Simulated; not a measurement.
Level of theory: DFT PBE, scalar-relativistic, plane waves, PAW. All cells share a 420 eV cutoff and Γ-centred k meshes spaced at most about 0.3 Å⁻¹ (about 0.25 or finer for metals, 2π included). No spin polarisation in the final relaxations.

All energies are static (0 K, no zero-point motion). All come from trial cells, and lower structures may exist.

Question: Which of these relaxed structures of Ga3PN2 is the lowest in energy?
A.

```
Ga P N
1.0
     5.65326    0.00000    0.00000
    -2.82663    4.89587    0.00000
     0.00000    0.00000    2.85428
Ga P N
3 1 2
Direct
  0.50000 0.50000 0.00000
  0.50000 0.00000 0.00000
  0.00000 0.50000 0.00000
  0.00000 0.00000 0.50000
  0.33333 0.66667 0.44939
  0.66667 0.33333 0.55061
```

B.

```
Ga P N
1.0
     3.16447    0.00000    0.00000
    -1.58223    2.74051    0.00000
     0.00000    0.00000    8.38337
Ga P N
3 1 2
Direct
  0.00000 0.00000 0.50000
  0.66667 0.33333 0.79048
  0.33333 0.66667 0.20952
  0.00000 0.00000 0.00000
  0.66667 0.33333 0.35141
  0.33333 0.66667 0.64859
```

C.

```
Ga P N
1.0
     2.86657    1.65501    3.95364
    -2.86657    1.65501    3.95364
     0.00000   -3.31003    3.95364
Ga P N
3 1 2
Direct
  0.00000 0.50000 0.00000
  0.50000 0.00000 0.00000
  0.00000 0.00000 0.50000
  0.00000 0.00000 0.00000
  0.74411 0.74411 0.74411
  0.25589 0.25589 0.25589
```

Answer: B. It has P and N ordered on rock salt sites, space group P-3m1 (No. 164); the next, C, with space group R-3m (No. 166), lies 0.40 eV/atom higher. Counting N or P atoms around Ga (for each partner element, those within 1.25 times its shortest distance or 1.15 times the sum of covalent radii, where it is the nearest in units of that sum or under 1.3), the lowest has Ga 6 and the next has Ga 4. Even the lowest lies +0.18 eV/atom against the elements.

For metals, differences of a few meV/atom aren't resolved. A magnetic state wasn't ruled out in cells without spin, among them R-3m. Cells relaxed within their symmetry can be saddle points. Some structure types and database cells were kept out of the candidates from the start, so a known form may be missing.

Run times: 3 of the runs behind this (PBE cell relaxation; inputs of 6 atoms) needed 48 s to 3.3 min of wall time each, on one thread of AMD EPYC 7R43 (Zen 3). Launch command: `dft run input.yaml --threads 1 --pin off --max-ram 2560MiB --backend cpu --events-out ev --progress --plain --runs-dir out`. The hosts were shared, so the times are rough. The program was a development build.
